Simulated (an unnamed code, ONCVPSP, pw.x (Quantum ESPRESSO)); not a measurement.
**What a changed setting does to a pw.x run (fcc H)**

Potential: optimised norm-conserving Vanderbilt (ONCV), ONCVPSP 4.0.1.1 (patched build), PBEsol; core none, reference 1s1; waves: 1s: rc 1.00 bohr, ncon 3, nbas 6, qcut 6.1 1/bohr, 2 projectors, debl 1 Ha; p scattering state at 0.33 Ha: rc 0.95 bohr, ncon 3, nbas 6, qcut 9.9 1/bohr, 2 projectors, debl 1.3 Ha; local part: polynomial inside 0.75 bohr (lpopt 4, dvloc0 8.5 Ha); core correction: none.

The reference run (k-mesh 18³, cutoffs 95/380 Ry, Fermi–Dirac 0.01 Ry, mixing_beta 0.4, conv_thr 1e-9, no spin) gives -0.53 GPa at 2.917 Å³/atom, where all-electron LAPW gives -0.10 GPa. This run, with its own iteration cap, changes input_dft to pbee, a wrong or extreme entry chosen on purpose.

```
&control
  calculation='scf', prefix='x', pseudo_dir='./', outdir='./tmp', tstress=.true., disk_io='none'
/
&system
  ibrav=0, nat=1, ntyp=1, ecutwfc=95, ecutrho=380, nbnd=7,
  occupations='smearing', smearing='fd', degauss=0.01, input_dft='pbee'
/
&electrons
  conv_thr=1e-09, mixing_beta=0.4, electron_maxstep=70
/
ATOMIC_SPECIES
H 1.0 H.UPF
CELL_PARAMETERS angstrom
  0.00000000 1.13405855 1.13405855
  1.13405855 0.00000000 1.13405855
  1.13405855 1.13405855 0.00000000
ATOMIC_POSITIONS crystal
H 0.0000 0.0000 0.0000
K_POINTS automatic
18 18 18 0 0 0
```

```bash
pw.x < H.scf.in > H.scf.out
```

Question: How does the run end?

Answer: It converges in 4 iterations; the free energy moves by +8.96 eV/atom and the pressure by +138.58 GPa. The name is a misspelling that pw.x reads only in part, so most of exchange and correlation is missing and the result is not meaningful.

```
Exchange-correlation= PBEE
     Message from routine setup:
     using ibrav=0 with symmetry is DISCOURAGED, use correct ibrav instead
     lattice parameter (alat)  =       3.0307  a.u.
     unit-cell volume          =      19.6849 (a.u.)^3
     number of electrons       =         1.00
     number of Kohn-Sham states=            7
     kinetic-energy cutoff     =      95.0000  Ry
     charge density cutoff     =     380.0000  Ry
     scf convergence threshold =      1.0E-09
     Exchange-correlation= PBEE
     number of k points=   195  Fermi-Dirac smearing, width (Ry)=  0.0100
     iteration #  1     ecut=    95.00 Ry     beta= 0.40
     total energy              =      -0.41290928 Ry
     estimated scf accuracy    <       0.00024712 Ry
     iteration #  2     ecut=    95.00 Ry     beta= 0.40
     total energy              =      -0.41286032 Ry
     estimated scf accuracy    <       0.00007822 Ry
     iteration #  3     ecut=    95.00 Ry     beta= 0.40
     total energy              =      -0.41286462 Ry
     estimated scf accuracy    <       0.00000001 Ry
     iteration #  4     ecut=    95.00 Ry     beta= 0.40
     the Fermi energy is    15.8426 ev
!    total energy              =      -0.41286462 Ry
     estimated scf accuracy    <          5.5E-11 Ry
     smearing contrib. (-TS)   =      -0.00044439 Ry
     The total energy is F=E-TS. E is the sum of the following terms:
     one-electron contribution =       0.64675072 Ry
     hartree contribution      =       0.01265379 Ry
     xc contribution           =      -0.00212489 Ry
     ewald contribution        =      -1.06969985 Ry
     convergence has been achieved in   4 iterations
          total   stress  (Ry/bohr**3)                   (kbar)     P=     1380.45
     Message from routine punch:
     Nothing written, as per user request (disk_io='none')
```

The run took about 2.5 s on one core of a shared host (Intel(R) Xeon(R) Platinum 8375C CPU @ 2.90GHz, 64 threads, 496 GiB, load 25).

Quantum ESPRESSO was version 7.5.
